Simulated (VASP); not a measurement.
# AlAs (F-43m) in VASP: notebook, part 2 of 2

VASP 6.6.1. Earlier steps stand in the parts before.

**4. Relaxation of cell and atoms, r2SCAN**

File INCAR:

```
ALGO = Normal
EDIFF = 1E-6
EDIFFG = -0.01
ENCUT = 600
IBRION = 2
ISIF = 3
ISMEAR = 0
LASPH = True
LCHARG = False
LMIXTAU = True
LREAL = False
LWAVE = False
METAGGA = R2SCAN
NELM = 80
NSW = 90
PREC = Accurate
SIGMA = 0.03
```

File KPOINTS:

```
k-points
0
Gamma
  10 10 10
```

File POSCAR:

```
AlAs
1.0
    0.0000000000      2.8304000000      2.8304000000
    2.8304000000      0.0000000000      2.8304000000
    2.8304000000      2.8304000000      0.0000000000
Al As
1 1
Direct
    0.0000000000      0.0000000000      0.0000000000
    0.2500000000      0.2500000000      0.2500000000
```

Potentials or basis: VASP PAW PBE potentials, release 64 (Al, As).

Run with:

```
$ cat potpaw_PBE.64/Al/POTCAR potpaw_PBE.64/As/POTCAR > POTCAR
$ mpirun -np 1 vasp_std > vasp.out
```

OUTCAR:

```text
EDIFF = 1E-6
   EDIFFG = -0.01
   ENCUT = 600
   IBRION = 2
   ISIF = 3
   ISMEAR = 0
   LASPH = True
   LREAL = False
   METAGGA = R2SCAN
   NELM = 80
   NSW = 90
   PREC = Accurate

 ion  position               nearest neighbor table
   1  0.000  0.000  0.000-   2 2.45   2 2.45   2 2.45   2 2.45
   2  0.250  0.250  0.250-   1 2.45   1 2.45   1 2.45   1 2.45

  LATTYP: Found a face centered cubic cell.
 ALAT       =     5.6608000000

  Lattice vectors:

 A1 = (   0.0000000000,   2.8304000000,   2.8304000000)
 A2 = (   2.8304000000,   0.0000000000,   2.8304000000)
 A3 = (   2.8304000000,   2.8304000000,   0.0000000000)

Analysis of symmetry for initial positions (statically):
=====================================================================
 Subroutine PRICEL returns:
 Original cell was already a primitive cell.

 Routine SETGRP: Setting up the symmetry group for a
 face centered cubic supercell.

 Subroutine GETGRP returns: Found 24 space group operations
 (whereof 24 operations were pure point group operations)
 out of a pool of 48 trial point group operations.

The static configuration has the point symmetry T_d .

Analysis of symmetry for dynamics (positions and initial velocities):
=====================================================================
 Subroutine PRICEL returns:
 Original cell was already a primitive cell.

 Routine SETGRP: Setting up the symmetry group for a
 face centered cubic supercell.

 Subroutine GETGRP returns: Found 24 space group operations
 (whereof 24 operations were pure point group operations)
 out of a pool of 48 trial point group operations.

The dynamic configuration has the point symmetry T_d .

 Subroutine INISYM returns: Found 24 space group operations
 (whereof 24 operations are pure point group operations),
 and found     1 'primitive' translations

----------------------------------------------------------------------------------------

                                     Primitive cell

  volume of cell :      45.3496

  direct lattice vectors                    reciprocal lattice vectors
     0.000000000  2.830400000  2.830400000    -0.176653477  0.176653477  0.176653477
     2.830400000  0.000000000  2.830400000     0.176653477 -0.176653477  0.176653477
     2.830400000  2.830400000  0.000000000     0.176653477  0.176653477 -0.176653477

  length of vectors
     4.002790067  4.002790067  4.002790067     0.305972797  0.305972797  0.305972797

  position of ions in fractional coordinates (direct lattice)
     0.000000000  0.000000000  0.000000000
     0.250000000  0.250000000  0.250000000

  ion indices of the primitive-cell ions
   primitive index   ion index
                 1           1
                 2           2

----------------------------------------------------------------------------------------

 KPOINTS: k-points

Automatic generation of k-mesh.
 Grid dimensions read from file:
 generate k-points for:   10   10   10

 Generating k-lattice:

  Cartesian coordinates                     Fractional coordinates (reciprocal lattice)
    -0.017665348  0.017665348  0.017665348     0.100000000  0.000000000  0.000000000
     0.017665348 -0.017665348  0.017665348     0.000000000  0.100000000  0.000000000
[... 42 lines left out ...]
   total plane-waves  NPLWV =  32768
   dimension x,y,z NGX =    32 NGY =   32 NGZ =   32
   dimension x,y,z NGXF=    64 NGYF=   64 NGZF=   64
   ions per type =               1   1
   NGX,Y,Z   is equivalent  to a cutoff of  13.29, 13.29, 13.29 a.u.
   NGXF,Y,Z  is equivalent  to a cutoff of  26.58, 26.58, 26.58 a.u.
 SYSTEM =  unknown system
   PREC   = accura    normal or accurate (medium, high low for compatibility)
   ISTART =      0    job   : 0-new  1-cont  2-samecut
   ICHARG =      2    charge: 1-file 2-atom 10-const
   ISPIN  =      1    spin polarized calculation?
   LNONCOLLINEAR =      F non collinear calculations
   LSORBIT =      F    spin-orbit coupling
   LASPH  =      T    aspherical Exc in radial PAW
   ENCUT  =  600.0 eV  44.10 Ry    6.64 a.u.   7.99  7.99  7.99*2*pi/ulx,y,z
   NELM   =     80;   NELMIN=  2; NELMDL= -5     # of ELM steps
   EDIFF  = 0.1E-05   stopping-criterion for ELM
   LREAL  =      F    real-space projection
   EDIFFG = -.1E-01   stopping-criterion for IOM
   NSW    =     90    number of steps for IOM
   IBRION =      2    ionic relax: 0-MD 1-quasi-New 2-CG
   NFREE  =      1    steps in history (QN), initial steepest desc. (CG)
   ISIF   =      3    stress and relaxation
   ISYM   =      2    0-nonsym 1-usesym 2-fastsym
   POTIM  = 0.5000    time-step for ionic-motion
   TEBEG  =    0.0;   TEEND  =   0.0 temperature during run
   PSTRESS=    0.0 pullay stress
   NELECT =       8.0000    total number of electrons
   NUPDOWN=      -1.0000    fix difference up-down
   EMIN   =  10.00;   EMAX   =-10.00  energy-range for DOS
   EFERMI =   0.00;   METHOD = LEGACY
   ISMEAR =     0;   SIGMA  =   0.03  broadening in eV -4-tet -1-fermi 0-gaus
   EFERMI_NEDOS =   21; number of points for ismear=-14 and -15
   IALGO  =     38    algorithm
   IMIX   =      4    mixing-type and parameters
     AMIX     =   0.40;   BMIX     =  1.00
     AMIX_MAG =   1.60;   BMIX_MAG =  1.00
  volume/ion in A,a.u.               =      22.67       153.02
  Fermi-wavevector in a.u.,A,eV,Ry     =   0.918150  1.735052 11.469706  0.843000
  Thomas-Fermi vector in A             =   2.043199
   LORBIT       =      0    0 simple, 1 ext, 2 COOP (PROOUT), +10 PAW based schemes
   METAGGA = R2SCAN    functional components
   LHFCALC =     F    Hartree Fock is set to
   AEXX    =    0.0000 exact exchange contribution
   IVDW    =     0    specifies the selected vdW correction
   LEPSILON=     F    determine dielectric tensor
   LRPA    =     F    only Hartree local field effects (RPA)
 conjugate gradient relaxation of ions
 non-spin polarized calculation
 Gauss-broadening in eV      SIGMA  =   0.03
  energy-cutoff  :      600.00
  volume of cell :       45.35
 maximum number of plane-waves:      1528
   NGX = 15   NGY = 15   NGZ = 15

--------------------------------------- Ionic step        1  -------------------------------------------

 number of electron       8.0000001 magnetization

 Free energy of the ion-electron system (eV)
  ---------------------------------------------------
  ext. energy  EPLUGINS =         0.00000000
  ---------------------------------------------------
  free energy    TOTEN  =       -22.69581544 eV

  energy without entropy =      -22.69581544  energy(sigma->0) =      -22.69581544

------------------------ aborting loop because EDIFF is reached ----------------------------------------

  FORCE on cell =-STRESS in cart. coord.  units (eV):
  Direction    XX          YY          ZZ          XY          YZ          ZX
  --------------------------------------------------------------------------------------
  -------------------------------------------------------------------------------------
  Total        0.1957331      0.1957331      0.1957331      0.0000000     -0.0000000      0.0000000
  in kB        6.9151484      6.9151484      6.9151484      0.0000000     -0.0000000      0.0000000
  external PRESSURE =       6.9151484 kB  Pullay stress =       0.0000000 kB
[... 59 lines left out ...]
--------------------------------------- Ionic step        3  -------------------------------------------

 number of electron       8.0000001 magnetization

 Free energy of the ion-electron system (eV)
  ---------------------------------------------------
  ext. energy  EPLUGINS =         0.00000000
  ---------------------------------------------------
  free energy    TOTEN  =       -22.69657559 eV

  energy without entropy =      -22.69657559  energy(sigma->0) =      -22.69657559

 E-fermi :   3.7932     XC(G=0):  -9.4172

 val. band max:        3.5962415234   @ k =   0.0000   0.0000   0.0000
 cond. band min:       5.4004837543   @ k =   0.5000   0.5000   0.0000
 fundamental gap:      1.8042422310
 Fermi energy:         3.7932250184

 k-point     1 :       0.0000    0.0000    0.0000
  band No.  band energies     occupation
      1      -8.6770      2.00000
      2       3.5962      2.00000
      3       3.5962      2.00000
      4       3.5962      2.00000
      5       6.2338      0.00000
      6       8.2921      0.00000
      7       8.2921      0.00000
      8       8.2921      0.00000
[... 243 lines left out ...]
 k-point    24 :       0.4000    0.3000    0.0000
  band No.  band energies     occupation
      1      -7.2051      2.00000
      2      -0.9916      2.00000
      3       1.4413      2.00000
      4       1.7504      2.00000
      5       6.1587      0.00000
      6       7.2702      0.00000
      7      11.7568      0.00000
      8      12.1690      0.00000

 [... further k-points ...]
[... 5 lines left out ...]
  --------------------------------------------------------------------------------------
  -------------------------------------------------------------------------------------
  Total        0.0115541      0.0115541      0.0115541      0.0000000     -0.0000000      0.0000000
  in kB        0.4049055      0.4049055      0.4049055      0.0000000     -0.0000000      0.0000000
  external PRESSURE =       0.4049055 kB  Pullay stress =       0.0000000 kB
[... 17 lines left out ...]
  FREE ENERGIE OF THE ION-ELECTRON SYSTEM (eV)
  ---------------------------------------------------
  free  energy   TOTEN  =       -22.6965755902 eV

  energy  without entropy=      -22.6965755902  energy(sigma->0) =      -22.69657559

 reached required accuracy - stopping structural energy minimisation
```

Wall time 97 s (1 thread of Intel Xeon Platinum 8488C (Sapphire Rapids), shared host); peak memory 0.21 GiB.

What came out:

- Free energy: -22.6966 eV
- Relaxed volume: 22.86 Å³/atom
- Relaxed cell: a = 4.014 Å, b = 4.014 Å, c = 4.014 Å, α = 60.00°, β = 60.00°, γ = 60.00°
- Space group after relaxing (to 0.05 Å): F-43m (No. 216)
- Energy gained by relaxing: 0.4 meV/atom
- Ionic steps: 3
- Pressure after relaxing: 0.0 GPa
- Band gap on the k mesh: 1.80 eV, indirect (least direct gap 2.64 eV)

Step by step:
```tsv
step	energy change (eV)	largest force (eV/Å)	pressure (GPa)	volume (Å³)
1	0.0000	0.0000	0.69	45.35
2	-0.0004	0.0000	-0.43	45.99
3	-0.0008	0.0000	0.04	45.72
```

Final structure:
```
Al As
1.0
     0.00000    2.83806    2.83806
     2.83806    0.00000    2.83806
     2.83806    2.83806    0.00000
Al As
1 1
Direct
  0.00000 0.00000 0.00000
  0.25000 0.25000 0.25000
```

Caveat: the PAW data sets were made with another functional, which shifts forces and pressure a little.
